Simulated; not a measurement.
Notes on Os

```
Os
1.0
    -0.02098    1.80969    1.83372
     1.86561   -0.03185    1.84459
     1.89697    1.85191   -0.06321
Os
1
Direct
  0.00232 0.98154 0.00483
```

Method: PBE, no spin polarisation; PAW, plane waves to 420 eV, 8×8×8 (shifted by 0, 0.5, 0 steps) mesh, fermi-dirac occupations (width 0.1 eV), atoms fixed.

(1) Describe some of the short contacts.

(2) Is the cell too large or too small?

(3) What happens at the Fermi level?

Origin: a cell with some sites substituted, so it need not be a known compound. Caveats: the k mesh is coarse if the cell is a metal; atoms or cell far from equilibrium.

## Answers

(1) Os–Os at 2.58 Å: least valence density 0.57 e/Å³ and ELF 0.38 there. These are pseudo-fields; inside the PAW spheres they differ from the all-electron ones.

(2) The pressure is 46.8 GPa (compression positive), so with the atoms held at these fractions the cell would first expand. The principal stresses 24.7, 48.0, 67.5 GPa differ, so its shape would change too.

(3) It is a metal, with about 0.66 states/eV a cell as the mean within 0.25 eV of the Fermi level, mostly Os d (93 %).

Timing: the run behind this took 13 s of wall time on 2 threads (processor not recorded). The program was a development build.
